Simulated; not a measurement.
All numbers below come from an electronic-structure code, DFT PBE, scalar-relativistic, plane waves, PAW. Settings: cutoff 420 eV, Γ-centred meshes spaced at most about 0.3 Å⁻¹, and about 0.25 Å⁻¹ or finer for metals (2π included), Gaussian smearing. No spin polarisation.

These are static total energies at zero pressure.

Two forms of ScGaTeSe2 were relaxed alike.

A.

```
CELL_PARAMETERS angstrom
4.40163 0.00000 0.00000
-2.20082 3.81193 0.00000
0.00000 0.00000 9.72432
ATOMIC_POSITIONS crystal
Sc 0.00000 0.00000 0.00000
Ga 0.00000 0.00000 0.50000
Te 0.33333 0.66667 0.50000
Se 0.33333 0.66667 0.14716
Se 0.33333 0.66667 0.85284
```

B.

```
CELL_PARAMETERS angstrom
4.01893 0.00000 0.00000
0.00000 4.01893 0.00000
0.00000 0.00000 10.21111
ATOMIC_POSITIONS crystal
Sc 0.50000 0.50000 0.50000
Ga 0.00000 0.00000 0.50000
Te 0.50000 0.50000 0.00000
Se 0.50000 0.50000 0.25911
Se 0.50000 0.50000 0.74089
```

Question: Which form is favoured at zero pressure, and by what margin per atom?

Answer: A is lower, by 0.37 eV/atom. A has space group P-6m2 (No. 187), 32.6 Å³/atom and no gap on its mesh; B has space group P4/mmm (No. 123), 33.0 Å³/atom and no gap. Counting Se or Te atoms around Ga and Sc (for each partner element, those within 1.25 times its shortest distance or 1.15 times the sum of covalent radii, where it is the nearest in units of that sum or under 1.3; the shortest distance is added where it is long for a bond), A has Sc 6, Ga 3 and B has Sc 2, Ga 8 from 3.8 Å. Both come from invented guesses. The lowest form computed isn't among them: it has space group P3m1 (No. 156), 28.0 Å³/atom and lies 0.47 eV/atom below the best shown.

No dispersion correction is applied, so the spacing and binding between layers, chains or molecules are poorly described (P-6m2), and this can change margins and order among such cells. Spin–orbit coupling, which can matter for Te, is left out. Cells relaxed within their symmetry can be saddle points. Some structure types and database cells were kept out of the candidates from the start, so a known form may be missing.
